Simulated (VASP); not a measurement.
# BN: options of its dispersion term

BN, R3m (no. 160), 2 atoms in the cell. PBE with TS; PAW potentials N, B (PBE set). VASP 6.6.1.

Wanted: energy within 2 meV/atom; pressure within 0.1 GPa.

POSCAR:
```
BN
1.0
    1.2511217832      0.7223354983      3.3729344033
   -1.2511217832      0.7223354983      3.3729344033
    0.0000000000     -1.4446709966      3.3729344033
N B
1 1
Direct
    0.6672382000      0.6672382000      0.6672382000
    0.0003288000      0.0003288000      0.0003288000
```

## Inputs of the Tkatchenko-Scheffler term

| Inputs of the Tkatchenko-Scheffler term | Energy less reference (meV/atom) | Pressure (GPa) | SCF iterations | Time (s) |
|---|---|---|---|---|
| default | 0.0 | 0.47 | 14 | 14 |
| VDW_RADIUS = 15 | 1.5 | 0.52 | 14 | 16 |
| VDW_RADIUS = 100 | 0.0 | 0.47 | 14 | 14 |
| VDW_SR = 0.9 | -13.0 | -0.09 | 14 | 14 |
| VDW_D = 15.0 | -3.2 | 0.54 | 14 | 16 |
| VDW_ALPHA = 7.400 21.000, VDW_C6AU = 24.200 99.500 | 0.0 | 0.47 | 14 | 14 |
| VDW_ALPHA = 7.400 21.000, VDW_C6AU = 26.620 109.450 | -14.2 | 0.15 | 14 | 13 |

Chosen: default; no other choice that stays within half of the tolerance saves 30 % of the time.

## The input

INCAR:
```
SYSTEM = BN
PREC = Accurate
ENCUT = 520
EDIFF = 1E-7
ISMEAR = 0
SIGMA = 0.02
LREAL = .False.
LASPH = .True.
ALGO = Normal
NELM = 100
ISIF = 2
LWAVE = .False.
LCHARG = .False.
IVDW = 2
```

KPOINTS:
```
k-points
0
Gamma
  9 9 9
```

Commands:
```
cat potpaw_PBE.64/N/POTCAR potpaw_PBE.64/B/POTCAR > POTCAR
mpirun -np 1 vasp_std > vasp.out
```

Limits: the k mesh, the cutoff and the smearing weren't tested, and some of these options change the model, not its accuracy.

The chosen input took VASP 6.6.1 14 s on 1 core (Intel Xeon 6975P-C (Granite Rapids)), a shared host.
